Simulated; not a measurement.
# CdPS3: the cost of one run

Program: an electronic-structure code. Level of theory: DFT PBE, scalar-relativistic, plane waves, PAW. These are calculated values, not measurements.

## 1. The system as given

It takes space group R-3 (No. 148, trigonal). The conventional cell has a = 6.253 Å, b = 6.253 Å, c = 20.201 Å, α = 90.00°, β = 90.00°, γ = 120.00°. Cd (site symmetry 3) has 6 S at 2.73 to 2.74 Å in its first shell of neighbours. P (site symmetry 3) is surrounded by 3 S at 2.03 Å and 1 P at 2.23 Å. Around S (site symmetry 1) lie 1 P at 2.03 Å and 2 Cd at 2.73 to 2.74 Å.

As a file:

```cif
data_structure
_symmetry_space_group_name_H-M 'P 1'
_symmetry_Int_Tables_number 1
_cell_length_a 7.6406
_cell_length_b 7.6406
_cell_length_c 7.6406
_cell_angle_alpha 48.312
_cell_angle_beta 48.312
_cell_angle_gamma 48.312
_cell_volume 228.04
loop_
_atom_site_label
_atom_site_type_symbol
_atom_site_fract_x
_atom_site_fract_y
_atom_site_fract_z
_atom_site_occupancy
Cd1 Cd 0.33414 0.33414 0.33414 1
Cd2 Cd 0.66586 0.66586 0.66586 1
P1 P 0.05530 0.05530 0.05530 1
P2 P 0.94470 0.94470 0.94470 1
S1 S 0.39504 0.77305 0.08232 1
S2 S 0.77305 0.08232 0.39504 1
S3 S 0.91768 0.60496 0.22695 1
S4 S 0.60496 0.22695 0.91768 1
S5 S 0.22695 0.91768 0.60496 1
S6 S 0.08232 0.39504 0.77305 1
```

This is candidate A: structure listed in a database for this formula (R-3, No. 148).

(A quick probe on a coarse mesh, which set the mesh and smearing, is not shown.)

## 3. Full relaxation (candidate A)

The input, input.yaml:

```yaml
crystal:
  lattice:
    - [3.1266881944, 1.8051942707, 6.7337819678]
    - [-3.1266881944, 1.8051942707, 6.7337819678]
    - [0.0, -3.6103885415, 6.7337819678]
  atoms:
    - { symbol: Cd, position: [0.33414313, 0.33414313, 0.33414313] }
    - { symbol: Cd, position: [0.66585687, 0.66585687, 0.66585687] }
    - { symbol: P, position: [0.05530317, 0.05530317, 0.05530317] }
    - { symbol: P, position: [0.94469683, 0.94469683, 0.94469683] }
    - { symbol: S, position: [0.39504202, 0.77305225, 0.08232026] }
    - { symbol: S, position: [0.77305225, 0.08232026, 0.39504202] }
    - { symbol: S, position: [0.91767974, 0.60495798, 0.22694775] }
    - { symbol: S, position: [0.60495798, 0.22694775, 0.91767974] }
    - { symbol: S, position: [0.22694775, 0.91767974, 0.60495798] }
    - { symbol: S, position: [0.08232026, 0.39504202, 0.77305225] }
basis:
  ecutwfc: 420
kpoints:
  mp_grid: { grid: [6, 6, 6] }
hamiltonian:
  xc: pbe
scf:
  occupations: { method: gaussian, width: 0.02 }
output:
  forces: true
  stress: true
  eigenvalues: true
relax:
  adjacent_minimum: "off"
  f_tol: 0.01
  max_steps: 80
  cell: { stress_tol: 0.05 }
```

Launch:

```
$ dft run input.yaml --threads 1 --pin off --max-ram 2560MiB --backend cpu --events-out ev --progress --plain --runs-dir out
```

Q: Estimate wall time and peak memory on 1 thread of Arm Neoverse V2, shared host.

About 5.7 min, with a peak of 0.77 GiB.
